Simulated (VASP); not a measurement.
# KF: GW band gap, scheme by scheme

KF, Fm-3m (no. 225), 2 atoms in the cell. PBE, GW; PAW potentials K_sv_GW, F_GW (PBE set).

| GW scheme | Iterations | Frequency points | Quasiparticle gap on the mesh (eV) | Gap of the starting point on the mesh (eV) | Quasiparticle gap at the zone centre (eV) | Starting gap at the zone centre (eV) | Correction of the gap between the band edges on the mesh (eV) |
|---|---|---|---|---|---|---|---|
| G0W0 low-scaling | 1 | 12 | 9.53 | 6.18 | 9.53 | 6.18 | 3.36 |
| G0W0 | 1 | 96 | 9.66 | 6.18 | 9.66 | 6.18 | 3.48 |
| evGW | 4 | 96 | 11.54 | 6.18 | 11.54 | 6.18 | 5.37 |
| QSGW | 5 | 96 | 11.79 | 6.18 | 11.79 | 6.18 | 5.61 |

Limits: the gaps are those between levels on the mesh, so a band edge that lies off it isn't seen; rows 3, 4: the gap still moves in the last iteration.

## Input of the first row

INCAR.step1:
```
ALGO     = Normal         # electronic algorithm
EDIFF    = 1E-8           # SCF threshold, eV
ENCUT    = 600            # plane-wave cutoff, eV
GGA      = PE             # functional
ISMEAR   = 0              # smearing method
KPAR     = 4            
LASPH    = True           # aspherical terms in the spheres
LCHARG   = False          # write CHGCAR
LREAL    = False          # projectors in reciprocal space
LWAVE    = True           # write WAVECAR
NELM     = 150            # most SCF steps
PREC     = Accurate       # precision mode
SIGMA    = 0.05           # smearing width, eV
```

INCAR.step2, as INCAR.step1 but for:
```
- ALGO = Normal
- NELM = 150
+ ALGO = Exact
+ ISTART = 1
+ LOPTICS = True
+ NBANDS = 180
+ NELM = 1
```

INCAR.step3:
```
ALGO     = G0W0R          # electronic algorithm
ENCUT    = 600            # plane-wave cutoff, eV
ENCUTGW  = 160            # cutoff of the response function
GGA      = PE             # functional
ISMEAR   = 0              # smearing method
ISTART   = 1            
LASPH    = True           # aspherical terms in the spheres
LCHARG   = False          # write CHGCAR
LFOCKSTD = True         
LREAL    = False          # projectors in reciprocal space
LWAVE    = False          # write WAVECAR
MAXMEM   = 1800         
NBANDS   = 180            # bands
NBANDSGW = 12           
NOMEGA   = 12             # frequency points
PREC     = Accurate       # precision mode
PRECFOCK = Fast         
SIGMA    = 0.05           # smearing width, eV
```

KPOINTS:
```
k-points
0
Gamma
  4 4 4
```

POSCAR:
```
KF
1.0
    0.0000000000      2.6718500000      2.6718500000
    2.6718500000      0.0000000000      2.6718500000
    2.6718500000      2.6718500000      0.0000000000
K F
1 1
Direct
    0.0000000000      0.0000000000      0.0000000000
    0.5000000000      0.5000000000      0.5000000000
```

Commands (each step's output is kept before the next begins):
```
cat potpaw_PBE.64/K_sv_GW/POTCAR potpaw_PBE.64/F_GW/POTCAR > POTCAR
cp INCAR.step1 INCAR
mpirun -np 4 vasp_std > vasp.out
cp INCAR.step2 INCAR
mpirun -np 4 vasp_std > vasp.out
cp INCAR.step3 INCAR
mpirun -np 4 vasp_std > vasp.out
```

Changes of the last row against the first:
```
(step 3)
- ALGO = G0W0R
- NBANDSGW = 12
- NOMEGA = 12
- MAXMEM = 1800
- LFOCKSTD = True
+ ALGO = QPGW
+ NBANDSGW = 18
+ NOMEGA = 96
+ NELMGW = 5
+ OMEGAMAX = 20
+ LOPTICS = True
+ LPEAD = True
+ KPAR = 4
```

VASP 6.6.1 took 1145 s on 4 cores (Intel Xeon 6975P-C (Granite Rapids)), a shared host.
